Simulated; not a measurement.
**LuCuS2 (P3m1): a single-point run**

Aim: a sound single-point run of LuCuS2 (P3m1). The structure is shown as the input types it.

Computed with an electronic-structure code (DFT PBE, scalar-relativistic, plane waves, PAW, unless a step's input says otherwise).

### Step 1. The system as given

It takes space group P3m1 (No. 156, trigonal). The conventional cell has a = 3.864 Å, b = 3.864 Å, c = 6.099 Å, α = 90.00°, β = 90.00°, γ = 120.00°. Around Cu (site symmetry 3m) lie 4 S at 2.30 to 2.36 Å. Lu (site symmetry 3m) is surrounded by 6 S at 2.63 to 2.76 Å. S (site symmetry 3m) has 1 Cu at 2.30 Å and 3 Lu at 2.63 Å as nearest neighbours. S (site symmetry 3m) is surrounded by 3 Cu at 2.36 Å and 3 Lu at 2.76 Å.

As a file:

```
Cu Lu S
1.0
     3.86396    0.00000    0.00000
    -1.93198    3.34629    0.00000
     0.00000    0.00000    6.09924
Cu Lu S
1 1 2
Direct
  0.66667 0.33333 0.39572
  0.33333 0.66667 0.00331
  0.66667 0.33333 0.77342
  0.00000 0.00000 0.27055
```

### Step 2. Running it

The input, input.yaml:

```yaml
crystal:
  lattice:
    - [3.863957337119, -2.886745237332e-11, 0.0]
    - [-1.931978668534, 3.346285213098, 0.0]
    - [0.0, 0.0, 6.0992353549]
  atoms:
    - { symbol: Cu, position: [0.6666666666667, 0.3333333333333, 0.3957198875], spin: 2.0 }
    - { symbol: Lu, position: [0.3333333333333, 0.6666666666667, 0.0033113781] }
    - { symbol: S, position: [0.6666666666667, 0.3333333333333, 0.773415794] }
    - { symbol: S, position: [-3.238150488544e-17, -1.850371707601e-17, 0.2705529404] }
basis:
  ecutwfc: 420
  ecutrho_ratio: 4
kpoints:
  mp_grid: { grid: [10, 10, 6] }
hamiltonian:
  xc: pbe
scf:
  occupations: { method: gaussian, width: 0.05 }
  max_iter: 100
output:
  forces: true
  stress: true
```

Launch:

```sh
dft run input.yaml --threads 2 --pin off --max-ram 2662MiB --backend cpu --events-out ev --progress --plain --runs-dir out
```

What happens when this is run?

The program refused the input before any cycle. It says: «inconsistent input (magnetization.spin_polarized): false but per-atom `spin:`, `per_species`, `initial_magnetization`, `magnetic_field`, or `spin_locking` is set»

The atoms carry spins in the input while the run has one spin channel.

Fix: switch spin polarisation on, or remove the moments.

Run time: the run behind this (4 atoms in its input) lasted 0.03 s of wall time on 2 threads of Arm Neoverse N1. The host was shared, so the time is rough. The program was a development build.
